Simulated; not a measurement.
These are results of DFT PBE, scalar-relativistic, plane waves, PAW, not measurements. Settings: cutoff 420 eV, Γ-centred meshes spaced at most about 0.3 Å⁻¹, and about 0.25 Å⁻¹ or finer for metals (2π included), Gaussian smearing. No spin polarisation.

All energies are static (0 K, no zero-point motion).

Problem. Order these relaxed structures of Mo5W by energy, lowest first, with the energy over the lowest of them.
A.

```
Mo W
1.0
     3.16414    0.00000    0.00000
     0.00000    3.16414    0.00000
     0.00000    0.00000    9.49516
Mo W
5 1
Direct
  0.00000 0.00000 0.66608
  0.50000 0.50000 0.83288
  0.50000 0.50000 0.16712
  0.00000 0.00000 0.33392
  0.50000 0.50000 0.50000
  0.00000 0.00000 0.00000
```

B.

```
Mo W
1.0
     3.00499    0.00000    0.00000
    -1.50250    2.60240    0.00000
     0.00000    0.00000   12.49350
Mo W
5 1
Direct
  0.33333 0.66667 0.83438
  0.00000 0.00000 0.00000
  0.66667 0.33333 0.16562
  0.33333 0.66667 0.33199
  0.66667 0.33333 0.66801
  0.00000 0.00000 0.50000
```

Solution. A (0 meV/atom), B (380 meV/atom). Forms: A P4/mmm; B P-3m1. Counting all near atoms (those within 1.25 times the shortest distance at each site; a plus sign parts nearer from farther groups): A has Mo 8+6, W 8+6; B has Mo 6+6, W 6+6. Both come from invented guesses.

Spin–orbit coupling, which can matter for W, is left out. Cells relaxed within their symmetry can be saddle points. Some structure types and database cells were kept out of the candidates from the start, so a known form may be missing.
